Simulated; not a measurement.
input.yaml

```yaml
crystal:
  lattice:
    - [-1.6922592732, 1.6922592732, 1.6922592732]
    - [1.6922592732, -1.6922592732, 1.6922592732]
    - [1.6922592732, 1.6922592732, -1.6922592732]
  atoms:
    - { symbol: Ag, position: [0.0, 0.0, 0.0] }
hamiltonian:
  xc: revpbe
  pseudopotentials:
    kind: paw
    paw:
      Ag: "pseudopotentials/Ag.paw"
basis:
  ecutwfc: 420
  fft_grid_basis: typed
kpoints:
  mp_grid: { grid: [15, 15, 15], shift: [0, 0, 0] }
magnetization:
  spin_polarized: false
scf:
  occupations: { method: fermi_dirac, width: 0.1 }
  lower_state_search: "off"
output:
  stress: true
```

Terminal output

```
Engine: dft, aarch64-unknown-linux-gnu
Pseudopotentials: kind: paw
Pseudopotential: Ag, paw, valence charge 19, recommended cutoff 420 eV (normal) 
Functional definition: revPBE
  parameter kappa = 1.245
  parameter beta = 0.06672455060314922
  exchange = pbe_x(kappa = kappa, mu = beta*pi^2/3)
  correlation = pbe_c(beta = beta)
Crystal: 1 atoms, lattice volume = 19.385 Å³
Basis set: ecut = 420 eV, 369 PW (Γ)
Bands: 14, of which v1, the nominal top of the filled ones, is band 10 counted from 1 (9 counted from 0)
Symmetry: 48 space group operations
Space group: Im-3m (ITA 229), of the structure as read, at distance tolerance 2.7e-5 Å
k-points: 120 of 3375
Non-local potential: Ag, projectors of the file, l = 0: 3, l = 1: 2, l = 2: 2, l = 3: 1
PAW form: soft (Blöchl's): semilocal exchange-correlation on the pseudo side does not see the compensation charge
PAW frozen core: Ag, regenerated for the run's functional, and the local potential with it (the file was generated under x = pbe(κ = 0.804, μ = 0.2195149727645171), c = pbe(β = 0.06672455060314922))
PAW one-centre angular grid: Ag, 590 points (default); XC on 64 Gauss nodes
Initial density: superposition of atomic densities (neutral atoms: chi_scale 0, normalization atom), corrected by the library's trained network
Initial wavefunctions: pseudopotential atomic-orbital guess
Functional: x = revpbe(κ = 1.245, μ = 0.2195149727645171), c = pbe(β = 0.06672455060314922)
SCF iter   1: F=—  HF=-7596.209766 eV  |F-HF|=—  |Δ(HF+E_count)|=         —  Δρ=3.40e-3  dr2=2.18e-3  ethr=1.77e-3  ⟨swp⟩=4.8  Hψ=8299  notcnv=0
SCF iter   2: F=—  HF=-7596.209413 eV  |F-HF|=—  |Δ(HF+E_count)|=   3.54e-4  Δρ=1.13e-3  dr2=1.96e-4  ethr=1.15e-5  ⟨swp⟩=1.9  Hψ=3164  notcnv=0
SCF iter   3: F=—  HF=-7596.209395 eV  |F-HF|=—  |Δ(HF+E_count)|=   1.76e-5  Δρ=4.77e-4  dr2=2.32e-5  ethr=1.03e-6  ⟨swp⟩=1.6  Hψ=2025  notcnv=0
SCF iter   4: F=—  HF=-7596.209387 eV  |F-HF|=—  |Δ(HF+E_count)|=   8.14e-6  Δρ=6.52e-5  dr2=3.71e-7  ethr=1.22e-7  ⟨swp⟩=2.5  Hψ=2809  notcnv=0
iter 5 did not close the SCF: its close was put off for the readings that it lacked (scf_convergence_deferred on its scf_iter line)
SCF iter   5: F=-7596.209387 eV  HF=-7596.209387 eV  |F-HF|=4.61e-9  |Δ(HF+E_count)|=   2.66e-7  Δρ=1.47e-5  dr2=3.86e-8  ethr=1.95e-9  ⟨swp⟩=2.6  Hψ=2847  notcnv=0
SCF iter   6: F=-7596.209387 eV  HF=-7596.209387 eV  |F-HF|=6.15e-10  |Δ(HF+E_count)|=   1.14e-8  Δρ=2.19e-6  dr2=5.14e-10  ethr=2.03e-10  ⟨swp⟩=2.0  Hψ=5293  notcnv=0
SCF 1 converged in 6 iterations: F = -7596.209387 eV  dr2 = 5.14e-10
SCF converged after 6 iterations
Free energy (F): -7596.209387 eV
Harris-Foulkes:  -7596.209387 eV  (|F-HF|=6.15e-10)
Internal energy: -7596.200386 eV  (E = F + TS)
E sigma→0 (E₀):  -7596.204886 eV
Entropy (-TS):   -0.009002 eV (-9.002 meV/atom)
Fermi energy:    14.798314 eV
--- Per-component energies (eV) ---
  E_band       = -277.633669
  E_kinetic    = 526.340010
  E_local      = -2392.139933  (includes V_loc(G=0)·N_el)
  E_nonlocal   = 79.742116
  E_hartree    = 1077.064710
  E_xc         = -184.355354
  E_vxc        = -233.838715  (∫ρ·V_xc dr)
  E_paw        = -3908.028863  (= ΣΔE_a)
  E_vpaw       = -411.867453  (= ΣTr[D̂ρ^β])
  E_aug_tail   = 0.000330  (compensation charges beyond the density's cutoff)
  E_ewald      = -2794.743942
  E_core_change = -0.079459  (= ΣΔE_core)
  E_smearing   = -0.009002  (= −TS)
  E_closure    = -0.000000  (closes the sum)
  Σ components = -7596.209387   (vs F -7596.209387, Δ=0.00e0)
--- Stress (GPa, compression-positive) ---
       -2.905408       0.000000      -0.000000
        0.000000      -2.905408       0.000000
       -0.000000       0.000000      -2.905408
  P = ⅓ Tr σ = -2.9054 GPa (-29.054 kbar)
```

The revPBE equation of state behind this needed 0.97 s of wall time on 2 threads (processor not recorded). The program was a development build.
